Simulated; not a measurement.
Below is a relaxed structure of MgCd₂Te₃. The cell was found from a structure generator's guess, not taken from experiment.

Theory: DFT PBE, scalar-relativistic, plane waves, PAW. Cutoff 420 eV, Γ-centred mesh, Gaussian smearing, no spin polarisation.

```
CELL_PARAMETERS angstrom
4.31614 0.00000 0.00000
-2.15807 3.73789 0.00000
0.00000 0.00000 21.07238
ATOMIC_POSITIONS crystal
Mg 0.00000 0.00000 0.50000
Mg 0.00000 0.00000 0.00000
Cd 0.00000 0.00000 0.83480
Cd 0.00000 0.00000 0.16520
Cd 0.00000 0.00000 0.66520
Cd 0.00000 0.00000 0.33480
Te 0.33333 0.66667 0.75000
Te 0.33333 0.66667 0.07985
Te 0.33333 0.66667 0.42015
Te 0.66667 0.33333 0.92015
Te 0.66667 0.33333 0.25000
Te 0.66667 0.33333 0.57985
```

The zero of energy is the elements' standard structures at the same level; no fitted shifts are applied.

(1) Find its symmetry and describe it.

(2) What is its formation energy per atom?

(3) Is it a metal?

## Answers

(1) P6_3/mmc (No. 194), with Mg and Cd ordered on nickel arsenide sites. Conventional cell: a = 4.316 Å, c = 21.072 Å. Around Mg lie 6 Te at 3.01 Å and 2 Cd at 3.48 Å; around Cd lie 6 Te at 3.07 Å, 1 Mg at 3.48 Å and 1 Cd at 3.57 Å; Te on a site of symmetry -6m2 is surrounded by 6 Cd at 3.07 Å; Te on a site of symmetry 3m has 3 Mg at 3.01 Å and 3 Cd at 3.07 Å.

(2) −0.44 eV/atom.

(3) Yes, bands cross the Fermi level on the 12×12×2 mesh.

The last run used a 12×12×2 mesh (in the run's order of axes) for its 12-atom cell and Gaussian smearing of 0.10 eV. These runs have no spin–orbit coupling, which can matter for Te. The reference form of Te is held partly by dispersion forces, which this level lacks. A structure relaxed within its symmetry needn't be a true minimum. Another cell of MgCd2Te3 relaxed alike, in P3m1, lies 158 meV/atom lower, so this cell isn't the stable form at this level.

Wall-clock times, where recorded: PBE single point (12 atoms), 16 s; PBE cell relaxation (2 runs, 6 to 12 atoms), 1.8 to 8.8 min each. They ran on one thread of Arm Neoverse V1. Launch command: `dft run input.yaml --threads 1 --pin off --max-ram 2560MiB --backend cpu --events-out ev --progress --plain --runs-dir out`. The times give a sense of scale, and aren't a controlled comparison. The hosts were shared, and the program was a development build.
